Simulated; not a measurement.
Theory: DFT PBE, scalar-relativistic, plane waves, PAW. Settings: cutoff 420 eV, Γ-centred meshes spaced at most about 0.3 Å⁻¹, and about 0.25 Å⁻¹ or finer for metals (2π included), Gaussian smearing. No spin polarisation.

All energies are static (0 K, no zero-point motion).

Problem. Which of these relaxed structures of Na₂In₂Sn₃ is the lowest in energy?
A.

```xyz
7
Lattice="3.2431 1.8724 5.7758 -3.2431 1.8724 5.7758 0.0000 -3.7448 5.7758" Properties=species:S:1:pos:R:3 pbc="T T T"
Na    0.0000    0.0000   11.7474
Na    0.0000    0.0000    5.5800
In    0.0000    0.0000    0.0000
In    0.0000    0.0000    8.6637
Sn    1.6215    0.9362    2.8879
Sn   -1.6215    0.9362    2.8879
Sn    0.0000   -1.8724    2.8879
```

B.

```xyz
7
Lattice="6.3018 0.0000 0.0000 -3.1509 5.4575 0.0000 0.0000 0.0000 5.9600" Properties=species:S:1:pos:R:3 pbc="T T T"
Na    0.0000    3.6384    2.9800
Na    3.1509    1.8192    2.9800
In    0.0000    0.0000    4.4521
In    0.0000    0.0000    1.5079
Sn    3.1509    0.0000    0.0000
Sn   -1.5755    2.7288    0.0000
Sn    1.5755    2.7288    0.0000
```

C.

```xyz
7
Lattice="4.5484 0.0000 0.0000 0.0000 4.5484 0.0000 0.0000 0.0000 9.9810" Properties=species:S:1:pos:R:3 pbc="T T T"
Na    0.0000    0.0000    4.9905
Na    0.0000    0.0000    0.0000
In    0.0000    2.2742    2.5333
In    2.2742    0.0000    7.4477
Sn    0.0000    2.2742    7.5762
Sn    2.2742    0.0000    2.4048
Sn    2.2742    2.2742    0.0000
```

Solution. C. The next of these, B, lies 22 meV/atom higher. Forms: C P-4m2; B P6/mmm; A R-3m. Counting all near atoms (those within 1.25 times the shortest distance at each site; a plus sign parts nearer from farther groups; a slash parts the counts of unlike sites): C has Na 8/12, In 10, Sn 10/12; B has Na 15, In 2+6, Sn 4+8; A has Na 4+6, In 8/12, Sn 10. All come from invented guesses.

The k mesh leaves some 4 meV/atom of noise in the energy of each metallic cell. Cells relaxed within their symmetry can be saddle points. Some types were kept out of the candidates beforehand, so the set may lack a known form.
